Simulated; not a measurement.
The elements of this relaxed trial crystal are hidden behind letters.

```
lattice vectors (Å)
   3.0078    0.0000    0.0000
  -1.5039    2.6048    0.0000
   0.0000    0.0000   22.5269
fractional positions
X 0.6667 0.3333 0.5565
X 0.3333 0.6667 0.4435
X 0.3333 0.6667 0.0565
X 0.6667 0.3333 0.9435
Z 0.0000 0.0000 0.8424
Z 0.3333 0.6667 0.7500
Z 0.0000 0.0000 0.6576
Z 0.0000 0.0000 0.3424
Z 0.6667 0.3333 0.2500
Z 0.0000 0.0000 0.1576
Q 0.0000 0.0000 0.5000
Q 0.0000 0.0000 0.0000
```

Theory: DFT PBE, scalar-relativistic, plane waves, PAW. Cutoff 420 eV, Γ-centred 12×12×2 mesh (12-atom cell), Gaussian smearing of 0.10 eV, no spin polarisation.

- Space group: P6_3/mmc (No. 194)
- Conventional cell: a = 3.008 Å, c = 22.527 Å
- Volume per atom: 14.71 Å³
- Density: 4.91 g/cm³
- Energy over the elements: −0.75 eV/atom
- Gap on the 12×12×2 mesh of the 12-atom cell: 0 eV (a metal)

Energies are uncorrected and count from the elements' standard states at the same level.

Q: X is an s-block element of period 3, Z is a d-block element of period 4 and Q is a p-block element of period 2. Which elements are they?

A: X = Mg, Z = Zn, Q = O, so the formula is Mg2Zn3O. Density times volume gives a mean mass of 4.91 × 14.71/1.6605 = 43.5 u per atom, and this set has 43.5 u. Mg has 3 O at 2.15 Å, 3 Zn at 2.86 Å and 9 Mg at 3.01–3.08 Å; Zn on a site of symmetry 3m has 3 Zn at 2.71 Å, 3 Mg at 2.86 Å and 6 Zn at 3.01 Å; around O lie 6 Mg at 2.15 Å; 1 more site not described. Other sets within the hints have nearly the same mass, so mass alone doesn't settle it; this one was computed.

Symmetry constrained the relaxation, so the result can be a saddle point. Another cell of the same search, in P-3m1, lies 39 meV/atom lower, so this cell isn't the stable form at this level.

Wall time of the runs, where recorded: PBE single point (2 runs, 12 atoms), 11 s each; PBE cell relaxation (3 runs, 6 to 12 atoms), 19 s to 1.7 min each. They ran on one thread of Intel Xeon 6975P-C (Granite Rapids). Launch command: `dft run input.yaml --threads 1 --pin off --max-ram 2560MiB --backend cpu --events-out ev --progress --plain --runs-dir out`. Each time covers all that its run computed. The hosts were shared, and the program was a development build.
